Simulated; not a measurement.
Method: DFT PBE, scalar-relativistic, plane waves, PAW. All cells share a 420 eV cutoff and Γ-centred k meshes spaced at most about 0.3 Å⁻¹ (about 0.25 or finer for metals, 2π included). No spin polarisation in the final relaxations.

These are static total energies at zero pressure.

Two relaxed structures of HfBeS3:

A.

```
CELL_PARAMETERS angstrom
4.31067 0.00000 0.00000
0.00000 4.31067 0.00000
0.00000 0.00000 4.31067
ATOMIC_POSITIONS crystal
Hf 0.00000 0.00000 0.00000
Be 0.50000 0.50000 0.50000
S 0.00000 0.50000 0.50000
S 0.50000 0.50000 0.00000
S 0.50000 0.00000 0.50000
```

B.

```
CELL_PARAMETERS angstrom
4.92079 0.00000 0.00000
0.00000 4.92079 0.00000
0.00000 0.00000 4.92079
ATOMIC_POSITIONS crystal
Hf 0.00000 0.00000 0.00000
Be 0.50000 0.50000 0.50000
S 0.50000 0.00000 0.00000
S 0.00000 0.50000 0.00000
S 0.00000 0.00000 0.50000
```

Question: Which form is favoured at zero pressure, and by what margin per atom?

Answer: A is lower, by 252 meV/atom. A has the cubic perovskite type, space group Pm-3m (No. 221), 16.0 Å³/atom and no gap on its mesh; B has the cubic perovskite type, space group Pm-3m (No. 221), 23.8 Å³/atom and no gap. Counting S atoms around Be and Hf (those within 1.25 times the shortest such distance or 1.15 times the sum of covalent radii; the shortest distance is added where it is long for a bond), A has Hf 12, Be 6 and B has Hf 6, Be 12 from 3.5 Å. The denser one is the lower, and pressure would at first widen the difference. In A, around Hf lie 12 S at 3.05 Å; Be is surrounded by 6 S at 2.16 Å; S has 2 Be at 2.16 Å, 4 Hf at 3.05 Å and 8 S at 3.05 Å. In B, around Hf lie 6 S at 2.46 Å; Be has 12 S at 3.48 Å (long contacts); around S lie 2 Hf at 2.46 Å, 4 Be at 3.48 Å and 8 S at 3.48 Å. Both come from invented guesses.

Spin–orbit coupling, which can matter for Hf, is left out. Cells relaxed within their symmetry can be saddle points.

Of two of the runs behind this (PBE cell relaxation; inputs of 5 atoms), the shorter took 25 s of wall time and the longer 28 s, on one thread of Arm Neoverse V1. Launch command: `dft run input.yaml --threads 1 --pin off --max-ram 2048MiB --backend cpu --events-out ev --progress --plain --runs-dir out`. The hosts were shared with other jobs. The program was a development build.
